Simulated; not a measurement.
Input

```yaml
crystal:
  lattice:
    - [2.7391880258, 0.0, 0.0]
    - [-1.3695940129, 2.3722064161, 0.0]
    - [0.0, 0.0, 4.4118668232]
  atoms:
    - { symbol: Re, position: [0.3333333333, 0.6666666667, 0.25] }
    - { symbol: Re, position: [0.6666666667, 0.3333333333, 0.75] }
hamiltonian:
  xc: lda
  pseudopotentials:
    kind: paw
    paw:
      Re: "pseudopotentials/Re.paw"
basis:
  ecutwfc: 350
  fft_grid_basis: typed
kpoints:
  mp_grid: { grid: [13, 13, 7], shift: [0, 0, 0] }
magnetization:
  spin_polarized: false
scf:
  occupations: { method: fermi_dirac, width: 0.1 }
  lower_state_search: "off"
output:
  stress: true
```

Terminal output

```
Warning: basis.ecutwfc = 350 eV is below the records' recommended 420 eV, and the density's cutoff is lower with it unless basis.ecutrho_ratio is high enough to keep the records' density cutoff: compare with a run at a higher cutoff
Warning: the record states the generating functional pbe (its physics header spells it `PBE`), which answers neither for hamiltonian.xc's functional nor for the lda family's — results may be inconsistent (PPs are generated against a specific XC)
Engine: dft, x86_64-unknown-linux-gnu
Pseudopotentials: kind: paw
Pseudopotential: Re, paw, valence charge 15, recommended cutoff 420 eV (normal) 
Functional definition: SPW92
  exchange = slater_x
  correlation = pw_c
Crystal: 2 atoms, lattice volume = 28.668 Å³
Basis set: ecut = 350 eV, 403 PW (Γ)
Bands: 19, of which v1, the nominal top of the filled ones, is band 15 counted from 1 (14 counted from 0)
Symmetry: 24 space group operations
Space group: P63/mmc (ITA 194), of the structure as read, at distance tolerance 3.1e-5 Å
k-points: 84 of 1183
Non-local potential: Re, projectors of the file, l = 0: 3, l = 1: 2, l = 2: 2, l = 3: 1
PAW form: soft (Blöchl's): semilocal exchange-correlation on the pseudo side does not see the compensation charge
PAW frozen core: Re, regenerated for the run's functional, and the local potential with it (the file was generated under x = pbe(κ = 0.804, μ = 0.2195149727645171), c = pbe(β = 0.06672455060314922))
PAW one-centre angular grid: Re, 590 points (default); XC on 64 Gauss nodes
Initial density: superposition of atomic densities (neutral atoms: chi_scale 0, normalization atom), corrected by the library's trained network
Initial wavefunctions: pseudopotential atomic-orbital guess
Functional: x = slater, c = lda
SCF iter   1: F=—  HF=-21215.306424 eV  |F-HF|=—  |Δ(HF+E_count)|=         —  Δρ=1.03e-2  dr2=1.42e-2  ethr=1.77e-3  ⟨swp⟩=5.0  Hψ=6749  notcnv=0
SCF iter   2: F=—  HF=-21215.305337 eV  |F-HF|=—  |Δ(HF+E_count)|=   1.09e-3  Δρ=6.11e-3  dr2=5.24e-3  ethr=4.73e-5  ⟨swp⟩=1.1  Hψ=2282  notcnv=0
SCF iter   3: F=—  HF=-21215.304417 eV  |F-HF|=—  |Δ(HF+E_count)|=   9.20e-4  Δρ=3.06e-4  dr2=1.01e-5  ethr=1.75e-5  ⟨swp⟩=2.0  Hψ=2138  notcnv=0
SCF iter   4: F=—  HF=-21215.304417 eV  |F-HF|=—  |Δ(HF+E_count)|=   5.53e-7  Δρ=8.68e-5  dr2=1.71e-6  ethr=3.38e-8  ⟨swp⟩=2.0  Hψ=2726  notcnv=0
iter 5 did not close the SCF: its close was put off for the readings that it lacked (scf_convergence_deferred on its scf_iter line)
SCF iter   5: F=-21215.304417 eV  HF=-21215.304416 eV  |F-HF|=1.40e-9  |Δ(HF+E_count)|=   7.28e-7  Δρ=1.29e-5  dr2=1.16e-8  ethr=5.70e-9  ⟨swp⟩=2.9  Hψ=3011  notcnv=0
SCF iter   6: F=-21215.304417 eV  HF=-21215.304417 eV  |F-HF|=9.46e-11  |Δ(HF+E_count)|=   2.28e-9  Δρ=2.00e-6  dr2=4.40e-10  ethr=3.86e-11  ⟨swp⟩=1.3  Hψ=4865  notcnv=0
SCF 1 converged in 6 iterations: F = -21215.304417 eV  dr2 = 4.40e-10
SCF converged after 6 iterations
Free energy (F): -21215.304417 eV
Harris-Foulkes:  -21215.304417 eV  (|F-HF|=9.46e-11)
Internal energy: -21215.254091 eV  (E = F + TS)
E sigma→0 (E₀):  -21215.279254 eV
Entropy (-TS):   -0.050325 eV (-25.163 meV/atom)
Fermi energy:    24.369511 eV
--- Per-component energies (eV) ---
  E_band       = -132.220792
  E_kinetic    = 1087.789332
  E_local      = -1485.375328  (includes V_loc(G=0)·N_el)
  E_nonlocal   = 107.653164
  E_hartree    = 533.214762
  E_xc         = -803.463131
  E_vxc        = -611.567407  (∫ρ·V_xc dr)
  E_paw        = -16803.704018  (= ΣΔE_a)
  E_vpaw       = -297.150502  (= ΣTr[D̂ρ^β])
  E_aug_tail   = -0.000212  (compensation charges beyond the density's cutoff)
  E_ewald      = -3852.006812
  E_core_change = 0.638152  (= ΣΔE_core)
  E_smearing   = -0.050325  (= −TS)
  E_closure    = 0.000000  (closes the sum)
  Σ components = -21215.304417   (vs F -21215.304417, Δ=0.00e0)
--- Stress (GPa, compression-positive) ---
       -0.078150       0.000000       0.000000
       -0.000000      -0.078150       0.000000
        0.000000       0.000000      -0.051763
  P = ⅓ Tr σ = -0.0694 GPa (-0.694 kbar)
```

Launched by

```sh
dft run input.yaml --threads 2 --pin off --max-ram 5120MiB --backend cpu --events-out ev --progress --plain --runs-dir out
```

On 2 threads of Intel(R) Xeon(R) 6975P-C (Granite Rapids) (shared host) this took about 0.57 s of wall time and 0.88 s of CPU time, with 0.35 GiB at the peak.
